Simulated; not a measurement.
The cell is BaTi2PbO6 on the sites of tetragonal BaTiO3 (relaxed group Pmm2); cell and atoms were relaxed with r2SCAN. Space group Pmm2 (No. 25), orthorhombic; conventional cell a = 3.929 Å, b = 7.847 Å, c = 4.208 Å, 12.97 Å³ an atom. Ba has 12 O at 2.76–3.03 Å; Ti has 6 O at 1.78–2.43 Å; O has 2 Ti at 1.98 Å and 1 Pb at 2.51 Å and 2 Ba at 2.76–3.03 Å; O has 2 Ti at 1.99 Å and 4 Ba at 2.80–2.96 Å; O has 2 Ti at 1.78–2.43 Å and 2 Ba at 2.79 Å; Pb has 4 O at 2.49–2.51 Å; O has 2 Ti at 1.98 Å and 2 Pb at 2.49 Å.

```
CELL_PARAMETERS angstrom
3.92905 0.00000 0.00000
0.00000 7.84658 0.00000
0.00000 0.00000 4.20819
ATOMIC_POSITIONS crystal
Ba 0.50000 0.00000 0.41128
Ti 0.00000 0.74822 0.88856
O 0.50000 0.74670 0.95560
O 0.00000 0.00000 0.93881
O 0.00000 0.74922 0.46598
Pb 0.50000 0.50000 0.33674
Ti 0.00000 0.25178 0.88856
O 0.50000 0.25330 0.95560
O 0.00000 0.50000 0.97288
O 0.00000 0.25078 0.46598
```

4 runs of the program on this cell differ in the functional (and in the settings that go with it). Levels are in eV from each run's valence top; v1 is the last filled band, c1 the first empty one.

Run A, mean stress -1.7 GPa (compression positive):
```tsv
point	v4	v3	v2	v1	c1	c2
Γ	-1.50	-1.05	-1.01	-0.74	3.38	4.25
X	-1.74	-1.62	-0.27	-0.10	4.43	5.07
S	-1.33	-0.96	-0.92	0.00	4.23	4.46
Y	-1.73	-1.48	-1.22	-0.14	4.17	4.30
```

Run B, mean stress +3.7 GPa (compression positive):
```tsv
point	v4	v3	v2	v1	c1	c2
Γ	-1.18	-0.77	-0.74	-0.67	2.12	3.01
X	-1.43	-1.27	-0.18	-0.01	3.15	3.66
S	-1.01	-0.72	-0.64	0.00	2.99	3.20
Y	-1.34	-1.21	-0.91	-0.09	2.88	3.02
```

Run C, mean stress 0.0 GPa (compression positive):
```tsv
point	v4	v3	v2	v1	c1	c2
Γ	-1.25	-0.83	-0.80	-0.65	2.45	3.34
X	-1.48	-1.36	-0.17	-0.04	3.47	3.97
S	-1.09	-0.76	-0.68	0.00	3.30	3.51
Y	-1.44	-1.25	-0.98	-0.10	3.19	3.33
```

Run D, mean stress -1.8 GPa (compression positive):
```tsv
point	v4	v3	v2	v1	c1	c2
Γ	-1.52	-1.07	-1.03	-0.75	4.11	4.99
X	-1.78	-1.65	-0.29	-0.10	5.17	5.83
S	-1.35	-0.99	-0.95	0.00	4.97	5.19
Y	-1.75	-1.50	-1.24	-0.14	4.91	5.04
```

Q: Match the runs to PBE, r2SCAN, HSE06, PBE0.

A: A is HSE06, B is PBE, C is r2SCAN, D is PBE0. In order of the gap: PBE 2.12, r2SCAN 2.45, HSE06 3.38, PBE0 4.11 eV. The stress vanishes for r2SCAN, which relaxed the cell.

Simulation only: spin-unpolarised, and no claim that this is the phase found in nature.

Spin-orbit coupling is left out; in compounds of Pb, Bi, Tl or Hg it can lower a gap by up to about 1 eV, split its edges or invert the bands.

The program warns that its thresholds are loose for a hybrid's stress.

The meshes of the hybrids are coarse, so their gaps aren't converged to the digits shown.

Wall-clock times with 10 atoms in the input: PBE band structure, 29 s on 2 threads; r2SCAN single point, 35 s on 2 threads; PBE0 single point, 57 s on one NVIDIA H100 GPU, with 2 threads; HSE06 single point, 60 s on one NVIDIA H100 GPU, with 2 threads; r2SCAN relaxation, 4.8 min on 2 threads; PBE relaxation, 8.2 min on 2 threads. They ran on 2 threads of AMD EPYC 7R13 (Zen 3), plus one NVIDIA H100 GPU for 2 of the runs. Launch command of the longest: `dft run input.yaml --threads 2 --pin off --max-ram 29491MiB --backend cpu --events-out ev --progress --plain --runs-dir out`. The times give a sense of scale, and aren't a controlled comparison. The hosts were shared, and the program was a development build.
